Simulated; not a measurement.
This run works on a generated trial structure, not on a known crystal.

Input and command of a plane-wave DFT calculation:

```yaml
crystal:
  lattice:
    - [5.4100051487, 0.0, 0.0]
    - [-2.7050025744, 4.6852018934, 0.0]
    - [0.0, 0.0, 3.4539910294]
  atoms:
    - { symbol: Al, position: [0.3333333333, 0.6666666667, 0.0] }
    - { symbol: Al, position: [0.6666666667, 0.3333333333, 0.0] }
    - { symbol: Ga, position: [0.0, 0.0, 0.5] }
    - { symbol: "N", position: [0.3333333333, 0.6666666667, 0.5] }
    - { symbol: "N", position: [0.6666666667, 0.3333333333, 0.5] }
    - { symbol: "N", position: [0.0, 0.0, 0.0] }
basis:
  ecutwfc: 420
kpoints:
  mp_grid: { grid: [12, 12, 12] }
hamiltonian:
  xc: pbe
scf:
  occupations: { method: gaussian, width: 0.1 }
output:
  forces: true
  stress: true
  eigenvalues: true
relax:
  adjacent_minimum: "off"
  f_tol: 0.01
  max_steps: 80
  cell: { stress_tol: 0.05 }
```

```bash
dft run input.yaml --threads 1 --pin off --max-ram 2560MiB --backend cpu --events-out ev --progress --plain --runs-dir out
```

Processor: Arm Neoverse V2, 1 thread, on a host shared with other jobs.

Task: Estimate time, memory and problem size.

Result: About 76 s, peak memory 0.51 GiB. It solves 23 bands at 133 k points (after reduction by symmetry) with about 1721 plane waves (on the last cell), in 32 SCF iterations over 5 ionic steps.
